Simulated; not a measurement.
**17O NMR of the central transition in LuVO₄**

Cell: an entry of the Crystallography Open Database (COD) (listed for 1273 K), ions relaxed with PBE at fixed cell.

```cif
data_LuVO4
_symmetry_space_group_name_H-M 'I4_1/amd:1'
_symmetry_Int_Tables_number 141
_cell_length_a 7.0478
_cell_length_b 7.0478
_cell_length_c 6.3022
_cell_angle_alpha 90.000
_cell_angle_beta 90.000
_cell_angle_gamma 90.000
loop_
_atom_site_label
_atom_site_type_symbol
_atom_site_symmetry_multiplicity
_atom_site_Wyckoff_symbol
_atom_site_fract_x
_atom_site_fract_y
_atom_site_fract_z
Lu Lu 4 a 0.0000 0.5000 0.2500
V V 4 b 0.0000 0.0000 0.5000
O O 16 h 0.0000 0.1872 0.3254
```

One atom of each set is listed; the run and its k-mesh use a cell of 12 atoms with edges of 5.90, 5.90, 5.90 Å.

Method: Kohn–Sham DFT, r2SCAN, plane waves and PAW, scalar-relativistic, 500 eV cutoff, Γ-centred 5×5×5 k-points, Fermi–Dirac smearing 0.02 eV.

17O has I = 5/2 and Q = -25.58 mb (Pyykkö 2018); at 16.4 T its Larmor frequency is ν₀ = 94.7 MHz. Only the quadrupole interaction is simulated: positions count from each site's isotropic chemical shift, and J coupling is left out, as are shift anisotropy and dipolar coupling, which fast spinning averages.

Simulated pattern of one O site (fast magic-angle spinning, Gaussian broadening 0.01 kHz):

offset (kHz), height and a bar:
```
  -0.3466          0 
  -0.3348          1 
  -0.3230          7 ##
  -0.3112         11 ###
  -0.2994         18 #####
  -0.2876         19 ######
  -0.2758         20 ######
  -0.2640         21 ######
  -0.2522         22 #######
  -0.2404         23 #######
  -0.2286         25 ########
  -0.2168         27 ########
  -0.2050         29 #########
  -0.1932         34 ##########
  -0.1814         64 ###################
  -0.1696        100 ##############################
  -0.1578         92 ############################
  -0.1460         94 ############################
  -0.1342         76 #######################
  -0.1224         60 ##################
  -0.1106         52 ###############
  -0.0988         46 ##############
  -0.0870         42 #############
  -0.0752         39 ############
  -0.0634         36 ###########
  -0.0516         34 ##########
  -0.0398         32 ##########
  -0.0280         30 #########
  -0.0162         29 #########
  -0.0044         20 ######
   0.0074          2 #
   0.0192          0
```

**Question.** Which |C_Q| and η does the pattern imply?

**Answer.** The pattern spans 0.328 kHz before broadening and its centre of gravity is at -0.146 kHz, which fixes P_Q; the places of the horns and steps fix η. That gives P_Q = 1.52 MHz, |C_Q| = 1.36 MHz and η = 0.85. The sign of C_Q can't be read from the pattern.

At this cell the principal stresses reach 6 GPa in size with r2SCAN, which can matter for small gradients. The largest force is 0.3 eV/Å, so the atoms aren't at the calculated equilibrium and relaxing them would move these values.

Cost: the run behind this (12 atoms in its input) took 19 s of wall time on one thread of AMD EPYC 9R45 (Zen 5). Launch command: `dft run input.yaml --threads 1 --pin off --max-ram 2560MiB --backend cpu --events-out ev --progress --plain --runs-dir out`. The host was shared with other jobs. The program was a development build.
